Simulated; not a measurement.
Sn started on an Al site and Sn started on an Al site, 5.72 Å apart on the ideal sites in spinel ZnAl2O4, 56 atoms, charge 0

Theory: DFT, PBEsol, PAW, plane waves.

Command:

```sh
dft run in.yaml --threads 8 --pin off --max-ram 13300MiB --runs-dir r --events-out ev --progress --plain
```

The input less its lattice and atoms:

```yaml
crystal:
  symmetry: { detect: false }
kpoints:
  mp_grid: { grid: [1, 1, 1], shift: [0.25, 0.25, 0.25] }
hamiltonian:
  xc: pbesol
scf:
  occupations: { method: fermi_dirac, width: 0.01 }
relax:
  f_tol: 0.03
  max_steps: 80
  escape_saddle: false
  adjacent_minimum: "off"
output:
  forces: true
  eigenvalues: true
  populations: true
```

Start:

```xyz
56
Lattice="8.0908 0.0000 0.0000 0.0000 8.0908 0.0000 0.0000 0.0000 8.0908" Properties=species:S:1:pos:R:3 pbc="T T T"
Zn    7.0742    3.0467    3.0551
Zn    3.0428    7.0805    3.0091
Zn    3.0450    3.0390    7.0695
Zn    1.0096    0.9778    1.0097
Zn    7.0809    7.0873    7.0426
Zn    5.0707    5.0776    0.9983
Zn    5.0631    0.9878    5.0700
Zn    1.0086    5.0710    5.0836
Sn    4.0297    8.0656    0.0162
Sn    4.0359    4.0784    4.0404
O     4.1603    0.0770    1.9181
O     5.9586    1.9401    1.9144
O     4.1499    1.9100    0.1266
O     5.9344    0.1193    0.1466
O     0.0735    4.1428    1.8885
O     1.9129    5.9581    1.8926
O     0.1079    5.9510    0.1142
O     1.9343    4.1705    0.1047
O     0.1163    0.1386    5.9555
O     1.9251    1.9138    5.9408
O     0.0962    1.9037    4.1724
O     1.9008    0.0759    4.1607
O     2.1351    2.1159    2.1049
O     3.9272    3.9703    2.1268
O     3.9537    2.1477    3.9523
O     2.1198    3.9079    3.9244
O     4.1726    4.1958    5.9866
O     5.9260    5.8986    5.9217
O     4.1503    5.9561    4.1592
O     5.9462    4.1566    4.1524
O     6.1488    6.1943    2.1387
O     7.9891    7.9660    2.1061
O     7.9754    6.1459    3.9132
O     6.1709    7.9954    3.9254
O     6.1716    2.1147    6.1915
O     7.9857    3.9325    6.1707
O     7.9775    2.1210    7.9892
O     6.1640    3.9170    7.9771
O     2.1638    6.1953    6.1772
O     3.9586    7.9545    6.1487
O     3.9555    6.1654    7.9558
O     2.1331    7.9578    7.9456
Al    6.0651    2.0389    8.0679
Al    6.0560    0.0276    2.0042
Al    8.0866    4.0243    0.0294
Al    2.0310    6.0644    8.0810
Al    8.0790    0.0004    4.0422
Al    2.0161    2.0563    4.0555
Al    2.0560    4.0383    2.0404
Al    4.0725    1.9812    2.0095
Al    6.0833    6.0838    4.0325
Al    2.0230    8.0872    6.1085
Al    6.0462    4.0605    6.0820
Al    0.0065    6.0845    2.0340
Al    0.0062    2.0203    6.0580
Al    4.0417    6.0824    6.0748
```

Steps:

```json
{"step": "start", "energy less the first (eV)": "0.000", "largest force component (eV/Å)": "4.065"}
{"step": "1", "energy less the first (eV)": "-2.943", "largest force component (eV/Å)": "1.535"}
{"step": "2", "energy less the first (eV)": "-3.925", "largest force component (eV/Å)": "0.433"}
{"step": "3", "energy less the first (eV)": "-3.986", "largest force component (eV/Å)": "0.220"}
{"step": "4", "energy less the first (eV)": "-4.014", "largest force component (eV/Å)": "0.216"}
{"step": "5", "energy less the first (eV)": "-4.168", "largest force component (eV/Å)": "0.805"}
{"step": "6", "energy less the first (eV)": "-4.317", "largest force component (eV/Å)": "0.539"}
{"step": "7", "energy less the first (eV)": "-4.361", "largest force component (eV/Å)": "0.106"}
{"step": "8", "energy less the first (eV)": "-4.367", "largest force component (eV/Å)": "0.075"}
{"step": "9", "energy less the first (eV)": "-4.370", "largest force component (eV/Å)": "0.027"}
```

A structure on the way, about -4.17 eV from the start:

```
Zn Sn O Al
1.0
     8.09081    0.00000    0.00000
     0.00000    8.09081    0.00000
     0.00000    0.00000    8.09081
Zn Sn O Al
8 2 32 14
Direct
  0.88322 0.37559 0.37557
  0.36768 0.87903 0.37091
  0.36753 0.37221 0.87863
  0.11984 0.12141 0.12147
  0.87988 0.87805 0.87821
  0.63233 0.62765 0.12101
  0.63172 0.12077 0.62955
  0.11707 0.62374 0.62335
  0.50145 0.99992 0.99790
  0.50058 0.49952 0.49881
  0.52581 0.02122 0.26593
  0.73784 0.24392 0.24394
  0.52600 0.26694 0.02060
  0.76748 0.02769 0.02696
  0.01235 0.51471 0.23574
  0.23566 0.73315 0.23522
  0.01059 0.73202 0.01456
  0.22904 0.50986 0.01206
  0.01043 0.01444 0.73178
  0.23605 0.23482 0.73314
  0.01262 0.23598 0.51474
  0.22883 0.01175 0.50931
  0.26379 0.25975 0.25975
  0.48076 0.48553 0.25111
  0.48078 0.25135 0.48596
  0.24855 0.47928 0.47930
  0.51855 0.51374 0.74727
  0.73586 0.73978 0.74003
  0.51877 0.74770 0.51342
  0.75194 0.52031 0.52029
  0.76347 0.76508 0.26675
  0.98931 0.98514 0.26795
  0.98686 0.76387 0.48524
  0.77049 0.98799 0.49053
  0.76408 0.26654 0.76494
  0.98738 0.48518 0.76351
  0.98995 0.26838 0.98507
  0.77113 0.49047 0.98752
  0.26167 0.75560 0.75588
  0.47369 0.97759 0.73242
  0.47450 0.73302 0.97839
  0.23382 0.97289 0.97263
  0.75849 0.25835 0.00622
  0.75805 0.00577 0.25791
  0.00012 0.50030 0.99942
  0.24224 0.74223 0.99438
  0.99983 0.99999 0.49974
  0.24300 0.24223 0.49541
  0.24244 0.49553 0.24247
  0.50116 0.24923 0.24881
  0.75660 0.75740 0.50416
  0.24179 0.99379 0.74146
  0.75683 0.50366 0.75713
  0.99939 0.75005 0.24942
  0.00025 0.24952 0.75053
  0.49823 0.74959 0.75002
```

End:

```
Zn Sn O Al
1.0
     8.09081    0.00000    0.00000
     0.00000    8.09081    0.00000
     0.00000    0.00000    8.09081
Zn Sn O Al
8 2 32 14
Direct
  0.88361 0.37661 0.37684
  0.37009 0.87777 0.37062
  0.36977 0.37086 0.87771
  0.11986 0.12140 0.12155
  0.87934 0.87787 0.87799
  0.62964 0.62895 0.12210
  0.62963 0.12215 0.62961
  0.11649 0.62291 0.62259
  0.50245 0.99988 0.99716
  0.50030 0.49925 0.49937
  0.52802 0.02348 0.27308
  0.73930 0.24482 0.24486
  0.52877 0.27550 0.02383
  0.78016 0.03012 0.02999
  0.01265 0.51499 0.23594
  0.23580 0.73341 0.23397
  0.00903 0.73039 0.01465
  0.22875 0.50830 0.01183
  0.00878 0.01449 0.73016
  0.23605 0.23352 0.73340
  0.01284 0.23602 0.51505
  0.22825 0.01155 0.50787
  0.26391 0.26004 0.26002
  0.48027 0.48717 0.25287
  0.48057 0.25258 0.48680
  0.24715 0.47954 0.47984
  0.51921 0.51208 0.74622
  0.73533 0.73953 0.73944
  0.51915 0.74587 0.51183
  0.75298 0.51987 0.51984
  0.76383 0.76615 0.26618
  0.99123 0.98516 0.27022
  0.98666 0.76377 0.48506
  0.77073 0.98825 0.49140
  0.76414 0.26633 0.76610
  0.98700 0.48507 0.76362
  0.99157 0.27046 0.98518
  0.77127 0.49192 0.98796
  0.25967 0.75490 0.75552
  0.47027 0.97481 0.72173
  0.47096 0.72423 0.97573
  0.22418 0.97103 0.97096
  0.75927 0.25884 0.00750
  0.75877 0.00710 0.25834
  0.00015 0.50040 0.99950
  0.24145 0.74167 0.99317
  0.99966 0.99991 0.49997
  0.24331 0.24183 0.49601
  0.24301 0.49601 0.24222
  0.50233 0.24987 0.24958
  0.75624 0.75777 0.50365
  0.24101 0.99243 0.74114
  0.75654 0.50357 0.75751
  0.99979 0.75061 0.24933
  0.00014 0.24928 0.75072
  0.49643 0.74888 0.74910
```

The calculation finished and met its thresholds.

Time: 27 s of wall time on a shared host.

How much energy did the relaxation gain, and which atom moved most?

4.37 eV in 9 steps, from a start with small random displacements; atom 14 (O) moved 0.41 Å, the median atom 0.08 Å (drift of the whole cell removed).

The one k point has no symmetry partners, which can distort the end along one axis.

Hardware: 8 threads of Intel Xeon 6975P-C. The machine was shared, and the program was a development build.
